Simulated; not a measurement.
Method: DFT PBE, scalar-relativistic, plane waves, PAW. Settings: cutoff 420 eV, Γ-centred meshes spaced at most about 0.3 Å⁻¹, and about 0.25 Å⁻¹ or finer for metals (2π included), Gaussian smearing. No spin polarisation.

Temperature and zero-point effects are left out.

Compare these two cells of Al2InSb3, each relaxed at this level.

A.

```cif
data_structure
_symmetry_space_group_name_H-M 'Pmmn:1'
_symmetry_Int_Tables_number 59
_cell_length_a 4.9440
_cell_length_b 5.8218
_cell_length_c 10.5926
_cell_angle_alpha 90.000
_cell_angle_beta 90.000
_cell_angle_gamma 90.000
_cell_volume 304.89
loop_
_atom_site_label
_atom_site_type_symbol
_atom_site_symmetry_multiplicity
_atom_site_Wyckoff_symbol
_atom_site_fract_x
_atom_site_fract_y
_atom_site_fract_z
_atom_site_occupancy
Al1 Al 2 a 0.00000 0.00000 0.08321 1
Al2 Al 2 a 0.00000 0.00000 0.78123 1
In1 In 2 a 0.00000 0.00000 0.43522 1
Sb1 Sb 2 b 0.50000 0.00000 0.22489 1
Sb2 Sb 2 b 0.50000 0.00000 0.62391 1
Sb3 Sb 2 b 0.50000 0.00000 0.93230 1
```

B.

```cif
data_structure
_symmetry_space_group_name_H-M 'P3m1'
_symmetry_Int_Tables_number 156
_cell_length_a 4.4933
_cell_length_b 4.4933
_cell_length_c 11.0272
_cell_angle_alpha 90.000
_cell_angle_beta 90.000
_cell_angle_gamma 120.000
_cell_volume 192.81
loop_
_atom_site_label
_atom_site_type_symbol
_atom_site_symmetry_multiplicity
_atom_site_Wyckoff_symbol
_atom_site_fract_x
_atom_site_fract_y
_atom_site_fract_z
_atom_site_occupancy
Al1 Al 1 b 0.33333 0.66667 0.41109 1
Al2 Al 1 c 0.66667 0.33333 0.08823 1
In1 In 1 a 0.00000 0.00000 0.75167 1
Sb1 Sb 1 a 0.00000 0.00000 0.01113 1
Sb2 Sb 1 b 0.33333 0.66667 0.65454 1
Sb3 Sb 1 c 0.66667 0.33333 0.33333 1
```

**Question.** Which form is favoured at zero pressure, and by what margin per atom?

**Answer.** B is lower, by 185 meV/atom. A has space group Pmmn (No. 59), 25.4 Å³/atom and no gap on its mesh; B has Al and In ordered on zinc blende sites, space group P3m1 (No. 156), 32.1 Å³/atom and a gap of 0.44 eV. Counting Sb atoms around Al and In (those within 1.25 times the shortest such distance or 1.15 times the sum of covalent radii, 1.27 where that leaves under three), A has Al 6, In 6 and B has Al 4, In 4. The lower one is the more open, so pressure narrows the difference. Both come from invented guesses. The lowest form computed isn't among them: it has Al and In ordered on zinc blende sites, space group I-4m2 (No. 119), 32.1 Å³/atom and lies 6 meV/atom below the best shown.

These runs have no spin–orbit coupling, which can matter for Sb. Kohn–Sham gaps at this level usually fall short of measured ones. The missing spin–orbit coupling can work the other way here. Cells relaxed within their symmetry can be saddle points. Some types were kept out of the candidates beforehand, so the set may lack a known form.
